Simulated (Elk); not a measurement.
# A metal with nuclear charge 47.03 (Ag–Cd)

Fractional nuclear charges stand for the mean of neighbouring elements (the virtual-crystal approximation); no such atom exists.

Elk 11.2.3 (with local patches), all-electron APW+lo, LDA, scalar-relativistic bands, R·Kmax = 7.5, lmax = 8, energies extrapolated to zero smearing, Fermi–Dirac smearing of 0.082 eV, spheres of 2.57 bohr, meshes bcc 16×16×16, fcc 16×16×16, hcp 15×15×8; all structures at 17.99 Å³/atom, hcp at c/a = 1.62. For eight real non-magnetic metals such differences agreed with a second LAPW code within 2 meV/atom on the same meshes, but the meshes themselves leave up to 10 meV/atom. N(EF) comes from the interpolated density of states. The volume was set, not relaxed.

| structure | E − E(bcc, no spin) (meV/atom) | N(EF), interpolated DOS (states/eV/atom) |
| --- | --- | --- |
| bcc | 0.0 | 0.30 |
| fcc | ? | ? |
| hcp | -27.6 | 0.30 |

(1) Give the missing entry: row "fcc", column "N(EF), interpolated DOS (states/eV/atom)".

(2) What belongs in the row "fcc", column "E − E(bcc, no spin) (meV/atom)"?

Results:

(1) 0.28.

(2) -40.1.

Cost: 3 timed runs behind this took 23 to 56 s of wall time each, on one thread of Arm Neoverse N1. Launch command: `OMP_NUM_THREADS=1 elk`. The hosts were shared with other jobs.
